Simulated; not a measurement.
The calculation used DFT PBE, scalar-relativistic, plane waves, PAW. Settings: cutoff 420 eV, Γ-centred meshes spaced at most about 0.3 Å⁻¹ (2π included), Gaussian smearing. No spin polarisation.

All energies are static (0 K, no zero-point motion).

Two forms of TlCl were relaxed alike.

A.

```
CELL_PARAMETERS angstrom
2.10991 -7.86930 0.00000
2.10991 7.86930 0.00000
0.00000 0.00000 7.82235
ATOMIC_POSITIONS crystal
Tl 0.12042 0.87958 0.49212
Tl 0.87958 0.12042 0.50788
Tl 0.12042 0.87958 0.00788
Tl 0.87958 0.12042 0.99212
Cl 0.46293 0.53707 0.25000
Cl 0.53707 0.46293 0.75000
Cl 0.26781 0.73219 0.75000
Cl 0.73219 0.26781 0.25000
```

B.

```
CELL_PARAMETERS angstrom
0.00000 3.26551 3.26551
3.26551 0.00000 3.26551
3.26551 3.26551 0.00000
ATOMIC_POSITIONS crystal
Tl 0.00000 0.00000 0.00000
Cl 0.50000 0.50000 0.50000
```

Problem. Which would you expect to be lower, and how large is the difference?

Solution. B is lower, by 34 meV/atom. A has space group Cmcm (No. 63), 32.5 Å³/atom and a gap of 2.33 eV on its mesh; B has the rock salt type, space group Fm-3m (No. 225), 34.8 Å³/atom and a gap of 2.56 eV. Counting Cl atoms around Tl (those within 1.25 times the shortest such distance or 1.15 times the sum of covalent radii; a plus sign parts nearer from farther groups; the shortest distance is added where it is long for a bond), A has Tl 5+2 from 3.1 Å and B has Tl 6 from 3.3 Å. Origin: A, invented; B, reached from a Materials Project cell, among other starts.

No dispersion correction is applied, so the spacing and binding between layers, chains or molecules are poorly described (Cmcm), and this can change margins and order among such cells. These runs have no spin–orbit coupling, which can matter for Tl. Kohn–Sham gaps at this level usually fall short of measured ones. The missing spin–orbit coupling can work the other way here. Cells relaxed within their symmetry can be saddle points.
